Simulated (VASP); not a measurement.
Crystal: NiF2.

```
Ni F
1.0
     2.54358   -1.55926    0.00000
     2.54358    1.55926    0.00000
    -0.00250    0.00000    3.58698
Ni F
1 2
Direct
  0.00000 0.00000 0.00000
  0.68790 0.68790 0.28890
  0.31210 0.31210 0.71110
```

The cell comes from a database or a generator and needn't be the stable form of this composition.

Base run:

- Program: VASP 6.6.1
- Functional: PBE
- Potentials or basis: VASP PAW PBE potentials, release 64 (Ni, F)
- Cutoff: 520 eV
- k mesh: 7 × 7 × 5
- Occupations: gaussian, width 0.05 eV
- Spin: collinear spin, ferromagnetic start
- Starting moments: [1.0, 0.0, 0.0] μB

Its results: band gap on the k mesh 1.28 eV, indirect (least direct gap 1.30 eV); pressure 17.0 GPa; net moment 2.00 μB per cell; site moments Ni +1.65; F +0.16 μB; largest force 1.823 eV/Å.

Question: The run is repeated on the same cell with these changes: further incar settings from ALGO = Fast; EDIFF = 1e-06; NBANDS = 23 to ALGO = Normal; EDIFF = 1e-07; NBANDS = 23; hubbard terms from none to Ni d U = 7 eV. What comes out?

Answer: Band gap on the k mesh 4.71 eV, indirect (least direct gap 5.18 eV); pressure 13.7 GPa; net moment 2.00 μB per cell; site moments Ni +1.87; F +0.07 μB; largest force 2.078 eV/Å.

Caveats: an odd mesh through Γ misses points on the zone boundary, where band edges often lie; a cell with one magnetic atom can't hold antiferromagnetic order, which such compounds often take; forces of over 1 eV/Å show positions far from the minimum, so gaps and moduli don't describe the material at rest; so large a pressure means that the cell lies far from this level's equilibrium, or that cutoff or potentials fall short (some runs).

Wall-clock times with 3 atoms in the input: PBE single point, 47 s; PBE+U single point, 65 s. They ran on one MPI rank of Intel Xeon Platinum 8488C (Sapphire Rapids). Launch command: `mpirun -np 1 vasp_std > vasp.out`. This isn't a like-for-like benchmark. The hosts were shared with other jobs.
